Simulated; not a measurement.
Method: DFT PBE, scalar-relativistic, plane waves, PAW. Settings: cutoff 420 eV, Γ-centred meshes spaced at most about 0.3 Å⁻¹, and about 0.25 Å⁻¹ or finer for metals (2π included), Gaussian smearing. Spin is collinear in cells that carry moments; the others ran without spin or lost their moments.

All energies are static (0 K, no zero-point motion).

Two relaxed structures of CaPtC4N4:

1. (no moments)

```
CELL_PARAMETERS angstrom
3.88846 -4.06046 0.00000
3.88846 4.06046 0.00000
0.00000 0.00000 7.81610
ATOMIC_POSITIONS crystal
Ca 0.00000 0.00000 0.00000
Pt 0.50000 0.50000 0.50000
C 0.22542 0.77458 0.77978
C 0.77458 0.22542 0.22022
C 0.22542 0.77458 0.22022
C 0.77458 0.22542 0.77978
N 0.32957 0.67043 0.67660
N 0.67043 0.32957 0.32340
N 0.32957 0.67043 0.32340
N 0.67043 0.32957 0.67660
```

2. (parallel moments up to 0.9 μB)

```
CELL_PARAMETERS angstrom
6.61915 0.00000 0.00000
0.00000 6.61915 0.00000
0.00000 0.00000 6.61915
ATOMIC_POSITIONS crystal
Ca 0.00000 0.00000 0.00000
C 0.21788 0.21788 0.21788
C 0.21788 0.78212 0.78212
C 0.78212 0.21788 0.78212
C 0.78212 0.78212 0.21788
Pt 0.50000 0.50000 0.50000
N 0.32011 0.32011 0.32011
N 0.32011 0.67989 0.67989
N 0.67989 0.32011 0.67989
N 0.67989 0.67989 0.32011
```

**Question.** Which is lower in energy, and by how much?

**Answer.** Cell 1 is lower, by 0.35 eV/atom. Cell 1 has space group Cmmm (No. 65), 24.7 Å³/atom and a gap of 3.84 eV on its mesh; cell 2 has space group P-43m (No. 215), 29.0 Å³/atom and no gap. Their magnetic states differ too. Even the lower one lies +0.21 eV/atom against the reference forms of the elements (uncorrected), so neither is stable at this level. In cell 1, around Ca lie 4 C at 2.51 Å; around Pt lie 4 N at 1.95 Å; around C lie 1 N at 1.17 Å and 1 Ca at 2.51 Å; N has 1 C at 1.17 Å and 1 Pt at 1.95 Å. In cell 2, Ca is surrounded by 4 C at 2.50 Å; around C lie 1 N at 1.17 Å and 1 Ca at 2.50 Å; around Pt lie 4 N at 2.06 Å; N has 1 C at 1.17 Å and 1 Pt at 2.06 Å. Both come from invented guesses.

Weakly bound directions are ill-defined at this level, which has no dispersion term (Cmmm), and this can change margins and order among such cells. These runs have no spin–orbit coupling, which can matter for Pt. Kohn–Sham gaps at this level usually fall short of measured ones. Another magnetic order may lie lower. Cells relaxed within their symmetry can be saddle points.
